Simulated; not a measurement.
Theory: DFT PBE, scalar-relativistic, plane waves, PAW. All cells share a 420 eV cutoff and Γ-centred k meshes spaced about 0.3 Å⁻¹ or finer (0.25 for metals, 2π included). No spin polarisation.

Relaxed structures of La4Hf2O, with energies over the first row. Coordination counts Hf or La atoms around O (for each partner element, those within 1.25 times its shortest distance or 1.15 times the sum of covalent radii, where it is the nearest in units of that sum or under 1.3; a plus sign parts groups by distance over the sum of covalent radii).

| # | form | sites | V (Å³/atom) | coordination | ΔE (meV/atom) |
| --- | --- | --- | --- | --- | --- |
| 1 | R-3m | La 6c, 6c; Hf 6c; O 3a | 27.3 | O 6 | 0 |
| 2 | P-3m1 | La 2d, 2c; Hf 2d; O 1a | 27.1 | O 6 | 23 |
| 3 | I-42m | La 8i; Hf 4c; O 2a | 30.9 | O 4 | 53 |

A further structure, relaxed alike:

```cif
data_structure
_symmetry_space_group_name_H-M 'P 1'
_symmetry_Int_Tables_number 1
_cell_length_a 3.4999
_cell_length_b 3.4999
_cell_length_c 15.3131
_cell_angle_alpha 90.000
_cell_angle_beta 90.000
_cell_angle_gamma 90.000
_cell_volume 187.57
loop_
_atom_site_label
_atom_site_type_symbol
_atom_site_fract_x
_atom_site_fract_y
_atom_site_fract_z
_atom_site_occupancy
La1 La 0.50000 0.50000 0.19085 1
La2 La 0.50000 0.50000 0.80915 1
La3 La 0.00000 0.00000 0.00000 1
La4 La 0.50000 0.50000 0.50000 1
Hf1 Hf 0.00000 0.00000 0.65403 1
Hf2 Hf 0.00000 0.00000 0.34597 1
O1 O 0.50000 0.50000 0.00000 1
```

Q: Place it among the others.

A: It is the lowest, 16 meV/atom below row 1, with space group P4/mmm (No. 123) and 26.8 Å³/atom. Counting Hf or La atoms around O, this cell has O 4+2 and row 1 has O 6. La on a site of symmetry 4mm has 1 O at 2.92 Å, 4 Hf at 3.43 Å, 4 La at 3.50 Å and 4 La at 3.83 Å; around La on a site of symmetry 4/mmm lie 4 O at 2.47 Å, 4 La at 3.50 Å and 8 La at 3.83 Å; around Hf lie 8 La at 3.42–3.43 Å and 4 Hf at 3.50 Å; O has 4 La at 2.47 Å and 2 La at 2.92 Å; 1 more site not described.

For metals, differences of a few meV/atom aren't resolved. These runs have no spin–orbit coupling, which can matter for Hf. A magnetic state wasn't ruled out in cells without spin, among them R-3m, P-3m1, I-42m. With atoms moved at random, the further cell came back, yet its phonons dip to 17i cm⁻¹, so its stability is open. Other cells relaxed within their symmetry can be saddle points. Some candidate types were left out of the draw beforehand, so a known form may be missing.

Wall-clock times, where recorded: PBE cell relaxation (4 runs, 7 atoms), 3.2 to 24 min each on one thread; PBE phonon run, 22 min on 3 threads. They ran on Intel Xeon at 2.7 GHz. Launch command of the longest: `dft run input.yaml --threads 1 --pin off --max-ram 2560MiB --backend cpu --events-out ev --progress --plain --runs-dir out`. This isn't a like-for-like benchmark. The hosts were shared with other jobs. The program was a development build.
